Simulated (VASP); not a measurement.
The system is BeSe.

```
CELL_PARAMETERS angstrom
3.58523 0.00000 0.00000
-1.79262 3.10490 0.00000
0.00000 0.00000 4.48130
ATOMIC_POSITIONS crystal
Be 0.33333 0.66667 0.25000
Be 0.66667 0.33333 0.75000
Se 0.66667 0.33333 0.25000
Se 0.33333 0.66667 0.75000
```

The cell was built by a generator and needn't be a form met in nature.

| Property | Result |
| --- | --- |
| Program | VASP 6.6.1 |
| Task | relaxation of cell and atoms |
| Functional | PBE |
| Potentials or basis | VASP PAW PBE potentials, release 64 (Be, Se) |
| Cutoff | 600 eV |
| k mesh | 12 × 12 × 6 |
| Occupations | fermi-dirac, width 0.02 eV |
| Spin | no spin polarisation |

At the start: pressure 48.0 GPa; volume 12.47 Å³/atom.

Q: Where does the relaxation end?

A: Over 19 steps the energy falls by 751.2 meV/atom and the volume is 22.32 Å³/atom (+79.0 %); space group P6_3/mmc (No. 194, to 0.05 Å).

Step by step:
```
step  energy change (eV)  largest force (eV/Å)  pressure (GPa)  volume (Å³)
   1              0.0000                0.0000           48.02        49.88
   2             -2.1936                0.0000           -8.55        81.82
   3             -2.4857                0.0000           -0.46        70.16
   4             -2.4867                0.0000           -1.44        71.15
   5             -2.4870                0.0000           -0.98        70.68
   6             -2.6234                0.0000            0.25        69.97
   7             -2.7023                0.0000            8.07        67.34
   8             -2.7409                0.0000            4.46        68.39
   9             -2.8371                0.0000            2.26        71.66
  10             -2.9328                0.0000           -0.45        78.07
  11             -2.9589                0.0000           -2.77        91.08
  12             -2.9987                0.0000           -0.86        93.11
  13             -2.9996                0.0000           -0.55        93.38
  14             -2.9996                0.0000           -0.51        93.42
  15             -3.0015                0.0000           -0.38        92.52
  16             -3.0036                0.0000           -0.14        91.08
  17             -3.0039                0.0000            0.36        88.23
  18             -3.0045                0.0000            0.12        89.54
  19             -3.0046                0.0000           -0.01        89.28
```

Final structure:
```cif
data_structure
_symmetry_space_group_name_H-M 'P 1'
_symmetry_Int_Tables_number 1
_cell_length_a 3.6810
_cell_length_b 3.6810
_cell_length_c 7.6079
_cell_angle_alpha 90.000
_cell_angle_beta 90.000
_cell_angle_gamma 120.000
_cell_volume 89.28
loop_
_atom_site_label
_atom_site_type_symbol
_atom_site_fract_x
_atom_site_fract_y
_atom_site_fract_z
_atom_site_occupancy
Be1 Be 0.33333 0.66667 0.25000 1
Be2 Be 0.66667 0.33333 0.75000 1
Se1 Se 0.66667 0.33333 0.25000 1
Se2 Se 0.33333 0.66667 0.75000 1
```

Caveat: the volume moved by over 15 % at a fixed basis, so the end points are rough; this functional lacks dispersion, which binds the layers, so the pressure and a relaxed spacing across them are unreliable, and here the layers came unbound.

The PBE cell relaxation behind this (4 atoms in its input) took 5.7 min of wall time on one MPI rank of Intel Xeon 6975P-C (Granite Rapids). Command: `mpirun -np 1 vasp_std > vasp.out`. The host was shared with other jobs, which can slow a run.
